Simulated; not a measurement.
# Structure search: one GeAs4 candidate

All numbers below come from DFT PBE, scalar-relativistic, plane waves, PAW. Cutoff 420 eV, Gaussian smearing, Γ-centred meshes. Cell and atoms relax first on a coarse mesh, the cell is then made exact in the group found at 0.06 to 0.08 Å, and last on a converged mesh; the steps can't lower the symmetry of their start. No spin polarisation.

The guess for GeAs4 was made by a generator: random cell by space group and Wyckoff sites (Cmmm, No. 65). Lengths were set from tabulated atomic sizes, so they are only a guess.

```
CELL_PARAMETERS angstrom
2.35249 -4.61646 0.00000
2.35249 4.61646 0.00000
0.00000 0.00000 6.03176
ATOMIC_POSITIONS crystal
Ge 0.50000 0.50000 0.50000
As 0.65759 0.34241 0.78482
As 0.34241 0.65759 0.78482
As 0.34241 0.65759 0.21518
As 0.65759 0.34241 0.21518
```

The zero of energy is the elements' standard structures at the same level; no fitted shifts are applied.

Question: Describe the relaxed structure.

Answer: The symmetry stays Cmmm (No. 65). The volume per atom stays near 26.2 Å³. The shortest distance goes from 2.25 Å (Ge–As) to 2.47 Å (As–As). Conventional cell: a = 3.514 Å, b = 10.806 Å, c = 6.893 Å. Ge has 4 As at 2.77 Å and 2 Ge at 3.51 Å; around As lie 2 As at 2.47 Å, 1 As at 2.73 Å and 1 Ge at 2.77 Å.

```
Ge As
1.0
     1.75721   -5.40305    0.00000
     1.75721    5.40305    0.00000
     0.00000    0.00000    6.89291
Ge As
1 4
Direct
  0.50000 0.50000 0.50000
  0.66979 0.33021 0.80202
  0.33021 0.66979 0.80202
  0.33021 0.66979 0.19798
  0.66979 0.33021 0.19798
```

Question: Give its energy and gap.

Answer:

* Energy over the elements: +0.27 eV/atom
* Gap on the 10×10×6 mesh of the 5-atom cell: 0 eV (a metal)

It can't be a ground state, since the elements alone are lower.

The last run used Gaussian smearing of 0.10 eV. The reference form of As is held partly by dispersion forces, which this level lacks. A structure relaxed within its symmetry needn't be a true minimum. Another cell of the same search, in C2, lies 109 meV/atom lower, so this cell isn't the stable form at this level.

Time and hardware: 3 of the runs behind this (PBE cell relaxation; inputs of 5 atoms) took 63 s to 7.5 min of wall time each, on 1 to 4 threads of AMD EPYC 7R43 (Zen 3). Launch command of the longest: `dft run input.yaml --threads 1 --pin off --max-ram 2560MiB --backend cpu --events-out ev --progress --plain --runs-dir out`. The hosts were shared with other jobs. The program was a development build.
